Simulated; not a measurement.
Ribbons are cut from the relaxed TiO2 monolayer (P-3m1, bond 1.98 Å, gap on the mesh 2.73 eV); N counts dimer lines (armchair) or zigzag chains, and the edge energy is per length, the mean of both edges over the sheet.

All numbers below come from DFT PBE, scalar-relativistic, plane waves, PAW.

Settings: cutoff 420 eV, Γ-centred mesh 1×1×7 on the computed 15-atom cell, Gaussian smearing of 0.05 eV; no spin polarisation.

Start (armchair, N = 5):

```yaml
crystal:
  lattice:
    - [15.00000, 0.00000, 0.00000]
    - [0.00000, 11.20000, 0.00000]
    - [0.00000, 0.00000, 5.17796]
  atoms:
    - { symbol: Ti, position: [0.69930, 0.50000, 0.33333] }
    - { symbol: Ti, position: [0.50000, 0.50000, 0.33333] }
    - { symbol: Ti, position: [0.59965, 0.50000, 0.83333] }
    - { symbol: Ti, position: [0.30070, 0.50000, 0.33333] }
    - { symbol: Ti, position: [0.40035, 0.50000, 0.83333] }
    - { symbol: O, position: [0.59965, 0.58614, 0.16667] }
    - { symbol: O, position: [0.69930, 0.58614, 0.66667] }
    - { symbol: O, position: [0.40035, 0.58614, 0.16667] }
    - { symbol: O, position: [0.50000, 0.58614, 0.66667] }
    - { symbol: O, position: [0.30070, 0.58614, 0.66667] }
    - { symbol: O, position: [0.69930, 0.41386, 0.00000] }
    - { symbol: O, position: [0.50000, 0.41386, 0.00000] }
    - { symbol: O, position: [0.59965, 0.41386, 0.50000] }
    - { symbol: O, position: [0.30070, 0.41386, 0.00000] }
    - { symbol: O, position: [0.40035, 0.41386, 0.50000] }
```

Task: Give the relaxed structure and its energy.

Result: The free energy falls by 160 meV/atom.

- edge energy (eV/Å): 0.332
- period (Å): 5.204
- gap on the mesh (eV): 2.42

Relaxed structure:
```yaml
crystal:
  lattice:
    - [15.00000, 0.00000, 0.00000]
    - [0.00000, 11.20000, 0.00000]
    - [0.00000, 0.00000, 5.20426]
  atoms:
    - { symbol: Ti, position: [0.68504, 0.50000, 0.33333] }
    - { symbol: Ti, position: [0.50000, 0.50000, 0.33333] }
    - { symbol: Ti, position: [0.61130, 0.50000, 0.83333] }
    - { symbol: Ti, position: [0.31496, 0.50000, 0.33333] }
    - { symbol: Ti, position: [0.38870, 0.50000, 0.83333] }
    - { symbol: O, position: [0.60082, 0.59206, 0.17346] }
    - { symbol: O, position: [0.69998, 0.57840, 0.64197] }
    - { symbol: O, position: [0.39918, 0.59206, 0.17346] }
    - { symbol: O, position: [0.50000, 0.57987, 0.65967] }
    - { symbol: O, position: [0.30002, 0.57840, 0.64197] }
    - { symbol: O, position: [0.69998, 0.42160, 0.02470] }
    - { symbol: O, position: [0.50000, 0.42013, 0.00699] }
    - { symbol: O, position: [0.60082, 0.40794, 0.49320] }
    - { symbol: O, position: [0.30002, 0.42160, 0.02470] }
    - { symbol: O, position: [0.39918, 0.40794, 0.49320] }
```

An odd mesh misses points on the zone edge, so a gap read on it can be too wide.

Edges run without spin may have a lower magnetic state.

It took 35 s on 4 threads of Intel(R) Xeon(R) 6975P-C (Granite Rapids), on a shared host, peak memory 1.8 GiB.